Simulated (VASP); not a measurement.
The system is NiSe2.

```
CELL_PARAMETERS angstrom
0.00000 2.94802 2.94802
2.94802 0.00000 2.94802
2.94802 2.94802 0.00000
ATOMIC_POSITIONS crystal
Ni 0.00000 0.00000 0.00000
Se 0.25000 0.25000 0.25000
Se 0.75000 0.75000 0.75000
```

The cell comes from a database or a generator and needn't be the stable form of this composition.

Base run:

- Program: VASP 6.6.1
- Functional: PBE
- Potentials or basis: VASP PAW PBE potentials, release 64 (Ni, Se)
- Cutoff: 520 eV
- k mesh: 6 × 6 × 6
- Occupations: gaussian, width 0.05 eV
- Spin: collinear spin, ferromagnetic start
- Starting moments: [1.0, 0.0, 0.0] μB
- Hubbard terms: Ni d U = 3 eV

Its results: pressure 6.8 GPa; site moments Ni +0.57; Se +0.06 μB.

**Question.** After a change of settings the same cell gave: pressure 14.2 GPa; site moments Ni +1.43; Se +0.57 μB. Which change was it?
A. hubbard terms from Ni d U = 3 eV to Ni d U = 8 eV; fixed moment from none to 3 μB
B. further incar settings from ALGO = Normal; EDIFF = 1e-06 to ALGO = Normal; EDIFF = 1e-06; NBANDS = 22; fixed moment from none to 1 μB
C. spin from collinear spin, ferromagnetic start to collinear spin, random start; moments at the start from [1.0, 0.0, 0.0] to [0.77, 0.0, 0.0]

**Answer.** A.

Caveats: a cell with one magnetic atom can't hold antiferromagnetic order, which such compounds often take; the moment is held away from its start (some runs); the total moment is fixed, so each spin has its own Fermi level (some runs).

Time and hardware: 4 timed runs behind this (PBE+U single point; inputs of 3 atoms) took 74 s to 1.7 min of wall time each, on one MPI rank of AMD EPYC 7571. Launch command: `mpirun -np 1 vasp_std > vasp.out`. The hosts were shared with other jobs.
